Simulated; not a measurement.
The calculation used an electronic-structure code, DFT PBE, scalar-relativistic, plane waves, PAW. Settings: cutoff 420 eV, Γ-centred meshes spaced at most about 0.3 Å⁻¹, and about 0.25 Å⁻¹ or finer for metals (2π included), Gaussian smearing. No spin polarisation.

Each guess is relaxed in cell and atoms at zero pressure, on a coarse mesh first where it starts far from rest and then on a converged one. The steps can't lower the symmetry of the start, but it can rise. Energies are static (0 K, no zero-point motion).

Two unrelaxed guesses for ZrTi2N3:

A. (collinear spin from parallel moments)

```xyz
6
Lattice="3.3009 0.0000 0.0000 -1.6505 2.8587 0.0000 0.0000 0.0000 8.0856" Properties=species:S:1:pos:R:3 pbc="T T T"
Zr    0.0000    0.0000    4.0428
Ti    1.6505    0.9529    6.7379
Ti    0.0000    1.9058    1.3476
N     0.0000    0.0000    0.0000
N     1.6505    0.9529    2.6952
N     0.0000    1.9058    5.3904
```

B. (collinear spin from parallel moments)

```xyz
6
Lattice="3.3009 0.0000 0.0000 -1.6505 2.8587 0.0000 0.0000 0.0000 8.0856" Properties=species:S:1:pos:R:3 pbc="T T T"
Zr    0.0000    0.0000    0.0000
Ti    0.0000    1.9058    5.3904
Ti    1.6505    0.9529    2.6952
N     1.6505    0.9529    6.7379
N     0.0000    0.0000    4.0428
N     0.0000    1.9058    1.3476
```

Question: Do they relax into the same structure? If not, which is lower?

Answer: Yes. Both fall into one structure. A: P-3m1 at 12.7 Å³/atom → P-3m1 at 10.4 Å³/atom; B: P-3m1 at 12.7 Å³/atom → P-3m1 at 10.4 Å³/atom. Conventional cell: a = 3.092 Å, c = 7.563 Å. Around Zr lie 6 N at 2.26 Å, 6 Zr at 3.09 Å and 6 Ti at 3.14 Å; Ti is surrounded by 6 N at 2.15 Å, 9 Ti at 2.99–3.09 Å and 3 Zr at 3.14 Å; around N on a site of symmetry 3m lie 3 Ti at 2.15 Å and 3 Zr at 2.26 Å; N on a site of symmetry -3m has 6 Ti at 2.15 Å.

```cif
data_structure
_symmetry_space_group_name_H-M 'P-3m1'
_symmetry_Int_Tables_number 164
_cell_length_a 3.0916
_cell_length_b 3.0916
_cell_length_c 7.5635
_cell_angle_alpha 90.000
_cell_angle_beta 90.000
_cell_angle_gamma 120.000
_cell_volume 62.61
loop_
_atom_site_label
_atom_site_type_symbol
_atom_site_symmetry_multiplicity
_atom_site_Wyckoff_symbol
_atom_site_fract_x
_atom_site_fract_y
_atom_site_fract_z
_atom_site_occupancy
Zr1 Zr 1 a 0.00000 0.00000 0.00000 1
Ti1 Ti 2 d 0.33333 0.66667 0.65861 1
N1 N 2 d 0.66667 0.33333 0.81716 1
N2 N 1 b 0.00000 0.00000 0.50000 1
```

Cells without such a test can be saddle points. Shaken at random and relaxed again, the end of A came back.
